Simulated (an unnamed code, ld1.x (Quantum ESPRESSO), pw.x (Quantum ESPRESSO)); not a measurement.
Equation-of-state test of one ultrasoft potential (aluminium)

* Element: Al
* Generator: ld1.x (Quantum ESPRESSO) 7.5
* Type: ultrasoft
* Functional: PBEsol
* Relativity: scalar-relativistic
* Frozen core: [Ne]
* Valence charge: 3
* Reference configuration: 3s2 3p1
* Partial waves: 3s (bound): rcut 1.90, rcutus 2.40 bohr; 3s channel at 0.15 Ry: rcut 1.90, rcutus 2.40 bohr; 3p (bound): rcut 1.85, rcutus 2.55 bohr; 3p channel at 3.5 Ry: rcut 1.85, rcutus 2.55 bohr; 3d channel at -0.15 Ry: rcut 1.70, rcutus 2.10 bohr; 3d channel at 1.1 Ry: rcut 1.70, rcutus 2.10 bohr
* Local potential: all-electron potential smoothed inside 1.60 bohr (lloc = -1)
* Core correction: a·sin(br)/r model core inside 1.25 bohr
* Augmentation charge: PSQ, inside the norm-conserving radii

Atomic tests: cutoffs needed: 6 Ry and 8 Ry (the cutoffs (Ry, on a coarse ladder) from which the occupation-weighted sum of valence levels, in a spherical-Bessel basis at the reference potential, stays within 10 and 1 mRy of its value at 400 Ry); ghost test: no extra level below or beside the all-electron valence levels (s, p, d, f tested) (spherical-Bessel basis up to 400 Ry, 20 bohr box); largest excitation error: -4.4 meV (all-electron minus pseudo) for 3s0 3p3, out of 7 test configurations.

Crystal test: fcc Al in pw.x 7.5, no spin, 14³ k-points, Fermi–Dirac smearing 0.01 Ry, cutoffs 40/320 Ry. The reference is all-electron LAPW (unnamed code) with the same functional, mesh and smearing; V0 and B0 come from Birch–Murnaghan fits to the pressures at five volumes. Errors are pseudo minus all-electron; Δ is the rms difference of the E(V) curves that follow from these fits, minima aligned, over ±6 % about the mean V0. Mesh and smearing are coarse, so the numbers serve the comparison and aren't converged zero-temperature values; the lattice is a test structure that the element need not adopt.

All-electron: a0 = 4.015 Å (V0 = 16.18 Å³/atom), B0 = 81.2 GPa.

Task: How far does the potential miss the all-electron equation of state?

Result: mean pressure error (GPa): -0.14; a0 (Å): 4.012; a0 error (%): -0.06; B0 error (%): +0.3; Δ (meV/atom): 0.5.

```json
{"V (Å³/atom)": "15.397", "P all-electron (GPa)": "4.49", "P pseudo (GPa)": "4.34"}
{"V (Å³/atom)": "15.802", "P all-electron (GPa)": "2.01", "P pseudo (GPa)": "1.86"}
{"V (Å³/atom)": "16.207", "P all-electron (GPa)": "-0.16", "P pseudo (GPa)": "-0.29"}
{"V (Å³/atom)": "16.612", "P all-electron (GPa)": "-2.03", "P pseudo (GPa)": "-2.16"}
{"V (Å³/atom)": "17.017", "P all-electron (GPa)": "-3.66", "P pseudo (GPa)": "-3.78"}
```

Task: At the middle volume, how do free energy and pressure move when the wave cutoff is lowered (ecutrho held at 320 Ry)?

Result:

| cutoff (Ry) | shift of F (meV/atom) | shift of P (GPa) |
| --- | --- | --- |
| 18 | +2.2 | -0.05 |
| 24 | +0.3 | -0.01 |
| 32 | +0.1 | +0.00 |

Input at the middle volume:

```
&control
  calculation='scf', prefix='x', pseudo_dir='./', outdir='./tmp', tstress=.true., disk_io='low'
/
&system
  ibrav=0, nat=1, ntyp=1, ecutwfc=40, ecutrho=320, nbnd=8,
  occupations='smearing', smearing='fd', degauss=0.01
/
&electrons
  conv_thr=1e-09, mixing_beta=0.4, electron_maxstep=70
/
ATOMIC_SPECIES
Al 1.0 Al.UPF
CELL_PARAMETERS angstrom
  0.00000000 2.00858807 2.00858807
  2.00858807 0.00000000 2.00858807
  2.00858807 2.00858807 0.00000000
ATOMIC_POSITIONS crystal
Al 0.0000 0.0000 0.0000
K_POINTS automatic
14 14 14 0 0 0
```

```bash
pw.x < Al.scf.in > Al.scf.out
```

Lines of the output:

```
Message from routine setup:
     using ibrav=0 with symmetry is DISCOURAGED, use correct ibrav instead
     lattice parameter (alat)  =       5.3679  a.u.
     unit-cell volume          =     109.3703 (a.u.)^3
     number of electrons       =         3.00
     number of Kohn-Sham states=            8
     kinetic-energy cutoff     =      40.0000  Ry
     charge density cutoff     =     320.0000  Ry
     scf convergence threshold =      1.0E-09
     Exchange-correlation= PBESOL
     number of k points=   104  Fermi-Dirac smearing, width (Ry)=  0.0100
     iteration #  1     ecut=    40.00 Ry     beta= 0.40
     total energy              =      -5.75195224 Ry
     estimated scf accuracy    <       0.00543932 Ry
     iteration #  2     ecut=    40.00 Ry     beta= 0.40
     total energy              =      -5.75133242 Ry
     estimated scf accuracy    <       0.00177198 Ry
     iteration #  3     ecut=    40.00 Ry     beta= 0.40
     total energy              =      -5.75138776 Ry
     estimated scf accuracy    <       0.00000222 Ry
     iteration #  4     ecut=    40.00 Ry     beta= 0.40
     total energy              =      -5.75138888 Ry
     estimated scf accuracy    <       0.00000006 Ry
     iteration #  5     ecut=    40.00 Ry     beta= 0.40
     total energy              =      -5.75138888 Ry
     estimated scf accuracy    <       0.00000001 Ry
     iteration #  6     ecut=    40.00 Ry     beta= 0.40
     the Fermi energy is     8.0307 ev
!    total energy              =      -5.75138888 Ry
     estimated scf accuracy    <          2.7E-10 Ry
     smearing contrib. (-TS)   =      -0.00202954 Ry
     The total energy is F=E-TS. E is the sum of the following terms:
     one-electron contribution =       2.99751645 Ry
     hartree contribution      =       0.00608090 Ry
     xc contribution           =      -3.31733725 Ry
     ewald contribution        =      -5.43561944 Ry
     convergence has been achieved in   6 iterations
          total   stress  (Ry/bohr**3)                   (kbar)     P=       -2.91
```

The run at the middle volume (104 k-points, 6 iterations) took about 6.2 s on one core of a shared host (Neoverse-V1, 32 threads, 247 GiB, load 16).
